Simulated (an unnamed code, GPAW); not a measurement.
# Geometry or basis: what sets the conductance of furan-2,5-dithiol between two Pt chains, part 2 of 4

How well does furan-2,5-dithiol between two Pt chains conduct once its atoms have relaxed, and how much do cheaper levels lose?

GPAW 26.7.0 and the unnamed code; unnamed-code plane waves; relaxation of the junction with the lead ends held; PAW set soft_1 (the session's first sound run).

So far. Step 2 (Relaxing the atoms): The relaxation lowered the energy of the cell by 1.26 eV.

### Step 3. Plane waves, PBE

Plane waves give the reference curve, free of the bias of atom-centred orbitals.

This step: unnamed-code plane waves; Landauer transmission by layers, zero bias; PAW set soft_1 (unnamed code).

Contents of input.yaml:

```yaml
crystal:
  lattice:
    - [14.0880625097, 0.0, 0.0]
    - [0.0, 9.0, 0.0]
    - [0.0, 0.0, 44.0706684598]
  atoms:
    - { symbol: Pt, position: [0.5, 0.5, 0.0272289947] }
    - { symbol: Pt, position: [0.5, 0.5, 0.0816869842] }
    - { symbol: Pt, position: [0.5, 0.5, 0.1361449737] }
    - { symbol: Pt, position: [0.5, 0.5, 0.1906029632] }
    - { symbol: Pt, position: [0.5, 0.5, 0.2450609527] }
    - { symbol: Pt, position: [0.5, 0.5, 0.2995189422] }
    - { symbol: Pt, position: [0.422386621, 0.5000761836, 0.3478062863] }
    - { symbol: Pt, position: [0.4717992068, 0.4984729745, 0.4008806117] }
    - { symbol: S, position: [0.3810778893, 0.4994678178, 0.4408051492] }
    - { symbol: C, position: [0.4033658879, 0.4992854966, 0.4789373763] }
    - { symbol: O, position: [0.4869357827, 0.4975841961, 0.495104767] }
    - { symbol: H, position: [0.251913908, 0.5024893957, 0.4929356064] }
    - { symbol: C, position: [0.3259912015, 0.5010196007, 0.4996748112] }
    - { symbol: C, position: [0.4628625522, 0.4983229879, 0.5259978644] }
    - { symbol: C, position: [0.3630072496, 0.5004470684, 0.5286041698] }
    - { symbol: S, position: [0.5513110078, 0.4966883876, 0.5522881524] }
    - { symbol: H, position: [0.3251096188, 0.5012895527, 0.5500428668] }
    - { symbol: Pt, position: [0.5069580574, 0.4998003299, 0.6002786389] }
    - { symbol: Pt, position: [0.5728091545, 0.488960188, 0.651352592] }
    - { symbol: Pt, position: [0.5, 0.5, 0.7004810578] }
    - { symbol: Pt, position: [0.5, 0.5, 0.7549390473] }
    - { symbol: Pt, position: [0.5, 0.5, 0.8093970368] }
    - { symbol: Pt, position: [0.5, 0.5, 0.8638550263] }
    - { symbol: Pt, position: [0.5, 0.5, 0.9183130158] }
    - { symbol: Pt, position: [0.5, 0.5, 0.9727710053] }
kpoints:
  mp_grid: { grid: [1, 1, 2] }
hamiltonian:
  xc: pbe
  pseudopotentials: { kind: paw, paw: { folder: soft_1 } }
scf:
  occupations: { method: fermi_dirac, width: 0.1 }
output:
  transmission:
    leads: [[0, 1]]
    e_range: [-2, 2]
    de: 0.025
    kmesh: [1, 1]
    reduced_basis: true
  write_potential: true
  write_density: true
  volumetric_format: npy
  elf: true
```

The run is started by

```bash
$ dft run input.yaml --threads 4 --pin off --max-ram 8192MiB --backend cpu --events-out ev --progress --plain --runs-dir out
```

Numbers of over 12 decimals in the logs are rounded to 6 here.

What it wrote:

```text
[...]
Crystal: 25 atoms, lattice volume = 5587.833 Å³
Basis set: ecut = 420 eV, 109079 PW (Γ)
Bands: 195, of which v1, the nominal top of the filled ones, is band 162 counted from 1 (161 counted from 0)
Symmetry: 1 space group operations
[...]
k-points: 2
[...]
SCF iter   1: F=—  HF=-203769.853654 eV  |F-HF|=—  |Δ(HF+E_count)|=         —  Δρ=2.51e-2  dr2=4.79e1  ethr=3.10e-3  ⟨swp⟩=7.5  Hψ=1817  notcnv=0  defer=8
[...]
SCF iter  13: F=-203760.377445 eV  HF=-203760.377445 eV  |F-HF|=1.08e-7  |Δ(HF+E_count)|=   4.83e-7  Δρ=7.39e-7  dr2=5.25e-8  ethr=3.09e-11  ⟨swp⟩=19.0  Hψ=1497  notcnv=0
SCF 1 converged in 13 iterations: F = -203760.377445 eV  dr2 = 5.25e-8
[...]
transmission: 8 of 74 steps passed
transmission: 15 of 74 steps passed
[...]
transmission: 74 of 74 steps passed
WARN: The output density's exchange-correlation potential varies sharply where the density is thin. Do not read a vacuum level from v_tot or v_xc, or from such a field of the output density. On a cell that repeats whose density bears no net charge and no dipole along the vacuum's axis use v_es (v_loc + v_h of the components); under efield.dipole_correction with no amplitude use v_es + v_field, which holds any externa [...]
SCF converged after 13 iterations
Free energy (F): -203760.377445 eV
[...]
Internal energy: -203759.337998 eV  (E = F + TS)
E sigma→0 (E₀):  -203759.857722 eV
Entropy (-TS):   -1.039447 eV (-41.578 meV/atom)
Fermi energy:    -4.450745 eV
[...]
--- Band table (eV) ---
  k-point 0: bands = [... 158 lower, -4.7433, -4.5419, -4.5162, -4.5035, -4.4873, -4.3449, -4.3181, -4.1943, ... 29 higher]
  k-point 1: bands = [... 158 lower, -4.6617, -4.6386, -4.5493, -4.5114, -4.4888, -4.3160, -4.2798, -4.1948, ... 29 higher]
--- Transmission ---
  basis      : 1109 plane waves across, 74 finite elements along
  points     : 1, standing for a mesh of 1 x 1
  filling    : by the input's occupations and mesh, since the crystals that have channels conduct as metals do. If one of these is a semiconductor, that mesh has misplaced its level
  energies   : 161 from -2.000000 to 2.000000 eV about the Fermi level, 0.025000 eV apart; the leads are filled to 0.000000 eV, and channels, transmission and decay are at 0.000000 eV
  crystal 0  : Pt1, at the sites [0, 1], period 2.4000 Å, over 28.80 Å; its Hamiltonian steps by up to 7.3 meV
    offset         : up to 0.0000 Å between an atom of the period and one for which it stands
    filled         : 5.5 meV under the level at which it is neutral
    channels       : 4.000000e0 a spin
    conductance    : 2.4443e14 S/m² at 300 K; may be off by some 0.0 % by where its bands' edges are placed, 0.0 % from the distance to neutral
  junction   : crystal 0 to crystal 0, 0.70 to 42.37 Å
    transmission   : 2.612360e-1 a spin
    conductance    : 1.7358e13 S/m² at 300 K (1.7351e13 on every other energy)
    error estimate : 0.0 % from the energy spacing and 0.0 % from band edges of the leads and from resonances (wavevectors taken as independent; lower de), 11.0 % from the steps of its leads' Hamiltonians or their offsets (lay more layers), 4.1 % from the distance to neutral
    resistance     : 5.3518e-2 Ω µm² beyond half of each lead's own
```

The job ended after 2.9 h (4 threads of Arm Neoverse V2, shared host; peak memory 6.6 GiB).

This step gave:

| Item | Value |
| --- | --- |
| free energy | -203760.3774 eV |
| lead level | 0 eV from the Fermi level |
| transmission at the Fermi level (one spin) | 0.2612 |
| open channels of the lead at the Fermi level (one spin) | 4 |
| step of the potential along the lead | 7.3 meV |
| offset of the lead | 0 Å |
| filling of the lead less its bulk value, in size | 5.5 meV |
| conductance | 0.2841 G₀ |

One spin. Transmission, zone mean against energy, zero at the Fermi level:

energy (eV), transmission, zone mean and a bar:
```
   -2.000       0.86 #########################
   -1.900       0.86 #########################
   -1.800       0.88 ##########################
   -1.700       0.97 ############################
   -1.600       0.97 ############################
   -1.500       1.03 ##############################
   -1.475       1.03 ##############################
   -1.400       0.96 ############################
   -1.300       0.68 ####################
   -1.200       0.31 #########
   -1.100       0.25 #######
   -1.000       0.42 ############
   -0.900       0.72 #####################
   -0.800       0.90 ##########################
   -0.700       0.95 ############################
   -0.650       0.99 #############################
   -0.600       0.94 ###########################
   -0.500       0.67 ###################
   -0.400       0.72 #####################
   -0.300       1.01 #############################
   -0.200       0.98 #############################
   -0.100       0.60 #################
    0.000       0.26 ########
    0.100       0.14 ####
    0.200       0.10 ###
    0.300       0.09 ###
    0.400       0.11 ###
    0.500       0.30 #########
    0.575       0.95 ############################
    0.600       0.49 ##############
    0.700       0.03 #
    0.800       0.00 
    0.900       0.00 
    1.000       0.00 
    1.100       0.00 
    1.200       0.00 
    1.300       0.00 
    1.400       0.00 
    1.500       0.00 
    1.600       0.00 
    1.700       0.00 
    1.800       0.00 
    1.900       0.00 
    2.000       0.00
```

One spin. The open channels, zone mean by energy, zero at the Fermi level:

```tsv
energy (eV)	open channels, zone mean
-2.000	3
-1.900	3
-1.800	3
-1.700	3
-1.600	4
-1.500	4
-1.400	6
-1.300	6
-1.200	6
-1.100	6
-1.000	6
-0.900	6
-0.800	6
-0.700	6
-0.600	6
-0.500	6
-0.400	4
-0.300	4
-0.200	4
-0.100	4
0.000	4
0.100	4
0.200	4
0.300	4
0.400	3
0.500	3
0.600	3
0.700	3
0.800	1
0.900	1
1.000	1
1.100	1
1.200	1
1.300	1
1.400	1
1.500	1
1.600	1
1.700	1
1.800	1
1.900	1
2.000	1
```

Crystal 0, spin -, k parallel (0, 0); distinct values, listed up to 1.5 1/Å. Table of Im kz of the slowest decaying states by energy, zero at the Fermi level:

```tsv
energy (eV)	decay 1 (Å⁻¹)	decay 2 (Å⁻¹)	decay 3 (Å⁻¹)	decay 4 (Å⁻¹)
-2.0000	0.386	0.615	0.615	1.37
-1.7500	0.236	0.471	0.472	1.34
-1.5000	0.225	0.225	1.32	1.35
-1.2500	1.30	1.33	1.37	1.44
-1.0000	1.27	1.30	1.34	1.41
-0.7500	1.25	1.28	1.32	1.39
-0.5000	1.22	1.26	1.29	1.37
-0.2500	0.308	1.19	1.23	1.27
0.0000	0.469	1.17	1.20	1.24
0.2500	0.571	1.14	1.18	1.21
0.5000	0.197	0.647	1.11	1.15
0.7500	0.293	0.708	1.08	1.12
1.0000	0.114	0.115	0.359	0.757
1.2500	0.163	0.164	0.411	0.799
1.5000	0.193	0.194	0.454	0.834
1.7500	0.212	0.213	0.489	0.865
2.0000	0.223	0.224	0.519	0.892
```

Crystal 0, spin -, k parallel (0, 0). Re kz of states that move upwards against energy, zero at the Fermi level:

```tsv
energy (eV)	channel 1 (Å⁻¹)	channel 2 (Å⁻¹)	channel 3 (Å⁻¹)	channel 4 (Å⁻¹)	channel 5 (Å⁻¹)	channel 6 (Å⁻¹)
-2.0000	-0.642	-0.641	0.726	-	-	-
-1.7500	-0.592	-0.591	0.752	-	-	-
-1.5000	-0.544	-0.543	0.198	0.779	-	-
-1.2500	-0.498	-0.497	0.369	0.379	0.380	0.807
-1.0000	-0.452	-0.451	0.484	0.612	0.612	0.839
-0.7500	-0.406	-0.405	0.576	0.819	0.819	0.876
-0.5000	-0.360	-0.359	0.652	0.922	1.07	1.07
-0.2500	-0.313	-0.312	0.715	0.982	-	-
0.0000	-0.264	-0.263	0.765	1.06	-	-
0.2500	-0.211	-0.210	0.806	1.21	-	-
0.5000	-0.150	-0.149	0.840	-	-	-
0.7500	-0.0586	-0.0547	0.869	-	-	-
1.0000	0.895	-	-	-	-	-
1.2500	0.919	-	-	-	-	-
1.5000	0.942	-	-	-	-	-
1.7500	0.963	-	-	-	-	-
2.0000	0.985	-	-	-	-	-
```

The electrostatic potential energy of an electron (with the applied field's), less the Fermi level, planar mean oscillates, so the rows of the table below give means over windows of 2.35 Å about each position, cut where the curve ends. Its first 14 maxima inside the range that stand out by 2 % of the span (Å: eV): 2.4: 5.85, 4.8: 5.84, 7.2: 5.82, 9.5: 5.78, 12.0: 5.72, 14.2: 5.46, 16.5: 5.45, 18.7: 4.98, 20.4: 4.99, 22.6: 4.48, 23.8: 4.11, 25.4: 5.09, 27.6: 5.35, 29.8: 5.45. Its first 14 minima: 1.2: 4.64, 3.7: 4.64, 6.0: 4.62, 8.4: 4.58, 10.9: 4.55, 13.2: 4.45, 15.3: 4.36, 17.8: 4.18, 19.5: 4.50, 21.9: 3.76, 23.2: 3.78, 24.2: 4.06, 26.4: 4.12, 28.6: 4.31.

Electrostatic potential energy of an electron (with the applied field's), less the Fermi level, planar mean against z; means over each step:

```tsv
z (Å)	electrostatic potential energy of an electron (with the applied field's), less the Fermi level, planar mean (eV)
1.18	5.24
3.53	5.23
5.88	5.22
8.23	5.18
10.58	5.14
12.93	5.05
15.28	4.92
17.63	4.72
19.98	4.68
22.33	4.04
24.68	4.48
27.03	4.72
29.38	4.84
31.73	5.09
34.08	5.16
36.43	5.20
38.78	5.23
41.13	5.25
43.48	5.05
```

The valence density, planar mean oscillates, so the rows of the table below give means over windows of 2.35 Å about each position, cut where the curve ends. Its first 14 maxima inside the range that stand out by 2 % of the span (Å: e/Å³): 1.2: 0.126, 3.7: 0.124, 6.0: 0.126, 8.4: 0.126, 10.9: 0.125, 13.2: 0.126, 15.3: 0.125, 17.6: 0.126, 19.2: 0.0312, 21.7: 0.0952, 23.5: 0.0588, 26.4: 0.126, 28.6: 0.125, 30.8: 0.126. Its first 14 minima: 2.4: 0.0145, 4.8: 0.0145, 7.2: 0.0144, 9.5: 0.0145, 12.0: 0.0146, 14.2: 0.0198, 16.5: 0.0150, 18.7: 0.0268, 20.4: 0.0195, 22.6: 0.0428, 25.4: 0.0179, 27.6: 0.0166, 29.8: 0.0189, 32.0: 0.0146.

Valence density, planar mean against z; means over each step:

z (Å), valence density, planar mean (e/Å³) and a bar from the least value:
```
     1.18      0.060 ####################
     3.53      0.060 ####################
     5.88      0.060 ####################
     8.23      0.060 ####################
    10.58      0.060 ####################
    12.93      0.061 ####################
    15.28      0.062 #####################
    17.63      0.063 ######################
    19.98      0.027 
    22.33      0.062 #####################
    24.68      0.036 #####
    27.03      0.063 ######################
    29.38      0.067 ########################
    31.73      0.059 ###################
    34.08      0.059 ###################
    36.43      0.059 ###################
    38.78      0.059 ####################
    41.13      0.059 ####################
    43.48      0.076 ##############################
```

ELF in the ca plane at fractional y = 0.489, with atoms of Pt and S and C and O and H within 0.2 Å of it. It is the smooth field of the valence electrons, not physical close to the nuclei.

Ten even steps from '0' (0.00 × 1e-1) to '9' (9.97 × 1e-1), each cell a mean:
```
00000000000000000000000000000000000000000000
00000000000000000000000000000000000000000000
00000000000000000000000000000000000000000000
00000000000000000000000000000000000000000000
00000000000000000000000000000000000000000000
00000000000000000000000000000000000000000000
00000000000000000000000000000012210000000000
00000000000000000000000000000145653100000001
01122100000000010000000000000268997410122112
11233210000001222100000012200158987642333323
23454211222112343211000047761036511663454433
35555323333313555321100158876358745753555423
34554334444324555434532247557514754433555422
33443335555334454367667645643567510012344321
22222225555223333562038734743555653000222210
01110112333111211577665357636834999610011100
00000011222100001489983026645656999940000000
00000000111000000267740059997311589830000000
00000000000000000023200179998200023200000000
00000000000000000000000048996100000000000000
00000000000000000000000013431000000000000000
00000000000000000000000000000000000000000000
00000000000000000000000000000000000000000000
00000000000000000000000000000000000000000000
```
Columns run along c (16.0 Å, from fractional 0.28 to 0.64 of the cell), rows up along a (14.1 Å). Atoms in or near the plane, at fractional coordinates: Pt at (0.30, 0.50), Pt at (0.35, 0.42), Pt at (0.40, 0.47), S at (0.44, 0.38), C at (0.48, 0.40), O at (0.50, 0.49), H at (0.49, 0.25), C at (0.50, 0.33), C at (0.53, 0.46), C at (0.53, 0.36), S at (0.55, 0.55), H at (0.55, 0.33), Pt at (0.60, 0.51).

Valence density in the ca plane at fractional y = 0.489, with atoms of Pt and S and C and O and H within 0.2 Å of it. It is the smooth field of the valence electrons, not physical close to the nuclei.

Ten steps, logarithmic in the rise over the least value, from '0' (0 e/Å³) to '9' (10 e/Å³), each cell a mean:
```
00000000000000000000000000000000000000000000
00000000000000000000000000000000000000000000
00000000000000000000000000000000000000000000
00000000000000000000000000000000000000000000
00000000000000000000000000000000000000000000
00000000000000000000000000000000000000000000
00000000000000000000000000000000000000000000
00000000000000000000000000000000000000000111
00000000000000000000000000001222100000113565
21100000000000000000000000023454322332236899
65211000012332100000012321134434545777546999
98432322236887421000136875455545447999644666
97556775458998632222247886566433336898532222
54469997546887555444556544565321112444210000
11258986323343454455566544565421000111000000
00123443111111345544346666666652100000000000
00000110000000123321125665444442000000000000
00000000000000000000024653111110000000000000
00000000000000000000012321000000000000000000
00000000000000000000000000000000000000000000
00000000000000000000000000000000000000000000
00000000000000000000000000000000000000000000
00000000000000000000000000000000000000000000
00000000000000000000000000000000000000000000
```
Columns run along c (16.0 Å, from fractional 0.30 to 0.67 of the cell), rows up along a (14.1 Å). Atoms in or near the plane, at fractional coordinates: Pt at (0.35, 0.42), Pt at (0.40, 0.47), S at (0.44, 0.38), C at (0.48, 0.40), O at (0.50, 0.49), H at (0.49, 0.25), C at (0.50, 0.33), C at (0.53, 0.46), C at (0.53, 0.36), S at (0.55, 0.55), H at (0.55, 0.33), Pt at (0.60, 0.51), Pt at (0.65, 0.57).

Electrostatic potential energy in the ca plane at fractional y = 0.489, with atoms of Pt and S and C and O and H within 0.2 Å of it. With pseudopotentials it is smooth inside the atoms' cores, unlike the true potential.

Values in eV, 13 rows by 16 columns, each cell a mean:
```
  2   1   1   1   1   1   1   1   1   1   1   1   1   1   1   1
  2   1   1   1   1   1   1   1   1   1   1   1   1   1   1   1
  2   2   1   1   1   1   1   1   1   1   1   1   1   1   1   1
  2   1   1   1   1   1   1   1   1   1   1   1   1   1   1   1
  1   1   1   1   1   1   1   1   1   1   1   1   1  -2  -2   0
-22  -6 -18 -13   0   1  -2  -5   0   1   1  -1  -3 -32 -29 -19
-58 -25 -51 -43 -16 -15 -28 -53 -11  -1  -9 -42 -33 -29 -16 -44
-12  -3  -9  -9 -47 -48 -16 -32 -27 -29 -41 -25 -32 -17  -1  -5
  1   1   1   0  -9  -9   0  -1 -20 -24 -14 -44 -35 -30  -6   0
  2   2   1   1   1   1   1   1   0   0  -3 -24  -4  -3  -1   0
  2   2   1   1   1   1   1   1   1   1  -1  -2   0   0   0   1
  2   1   1   1   1   1   1   1   1   1   0   0   0   1   1   1
  2   1   1   1   1   1   1   1   1   1   1   1   1   1   1   1
```
Columns run along c (16.0 Å, from fractional 0.24 to 0.60 of the cell; values clipped at the 3rd and 97th percentile), rows up along a (14.1 Å). Atoms in or near the plane, at fractional coordinates: Pt at (0.25, 0.50), Pt at (0.30, 0.50), Pt at (0.35, 0.42), Pt at (0.40, 0.47), S at (0.44, 0.38), C at (0.48, 0.40), O at (0.50, 0.49), H at (0.49, 0.25), C at (0.50, 0.33), C at (0.53, 0.46), C at (0.53, 0.36), S at (0.55, 0.55), H at (0.55, 0.33), Pt at (0.60, 0.51).

The largest of the program's own error estimates on the conductance is 11 %. T at the Fermi level is 0.261 of 4 open channels a spin, without spin-orbit coupling, which is large for these atoms.

(Part 2 of 4 ends here.)

[Logs are printed without paths, hosts, clocks, repeated set-up lines and the standing remarks that a program may print on its own settings, such as how far it seeks lower states.]

[Hosts, paths, dates, database ids (printed as entryN), source tags and the programs' standing remarks are cut or masked in the printed files.]
